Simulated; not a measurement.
All numbers below come from DFT PBE, scalar-relativistic, plane waves, PAW. Settings: cutoff 420 eV, Γ-centred meshes spaced at most about 0.3 Å⁻¹, and about 0.25 Å⁻¹ or finer for metals (2π included), Gaussian smearing. No spin polarisation.

Each guess is relaxed in cell and atoms at zero pressure, on a coarse mesh first where it starts far from rest and then on a converged one. The steps can't lower the symmetry of the start, but it can rise. Energies are static (0 K, no zero-point motion).

Two unrelaxed guesses for Ba3Mo:

A.

```
Ba Mo
1.0
     0.00000    3.91136    3.91136
     3.91136    0.00000    3.91136
     3.91136    3.91136    0.00000
Ba Mo
3 1
Cartesian
  1.9557 1.9557 1.9557
  5.8670 5.8670 5.8670
  3.9114 3.9114 3.9114
  0.0000 0.0000 0.0000
```

B.

```
Ba Mo
1.0
     6.35660    0.00000    0.00000
    -3.17830    5.50498    0.00000
     0.00000    0.00000    4.38804
Ba Mo
3 1
Cartesian
  3.1783 0.0000 0.0000
  -1.5892 2.7525 0.0000
  1.5892 2.7525 0.0000
  0.0000 0.0000 0.0000
```

**Question.** Where do they end, and which end is lower?

**Answer.** A ends lower, by 226 meV/atom. A: Fm-3m at 29.9 Å³/atom → Fm-3m (BiF3 (D0_3) type) at 36.6 Å³/atom; B: P6/mmm at 38.4 Å³/atom → P6/mmm at 35.4 Å³/atom. Counting all near atoms (those within 1.25 times the shortest distance at each site; a plus sign parts nearer from farther groups), the end of A has Ba 8+6, Mo 8+6 and the end of B has Ba 8, Mo 8. End of A. Conventional cell: a = 8.367 Å. Around Ba on a site of symmetry -43m lie 4 Ba at 3.62 Å, 4 Mo at 3.62 Å and 6 Ba at 4.18 Å; Ba on a site of symmetry m-3m is surrounded by 8 Ba at 3.62 Å and 6 Mo at 4.18 Å; around Mo lie 8 Ba at 3.62 Å and 6 Ba at 4.18 Å. End of B. Conventional cell: a = 7.038 Å, c = 3.299 Å. Around Ba lie 2 Ba at 3.30 Å, 2 Mo at 3.52 Å and 4 Ba at 3.52 Å; around Mo lie 2 Mo at 3.30 Å and 6 Ba at 3.52 Å.

Ends held by symmetry can be saddle points. Even the lowest of the cells shown lies +1.05 eV/atom against the elements. Some structure types and database cells were kept out of the candidates from the start, so a known form may be missing.
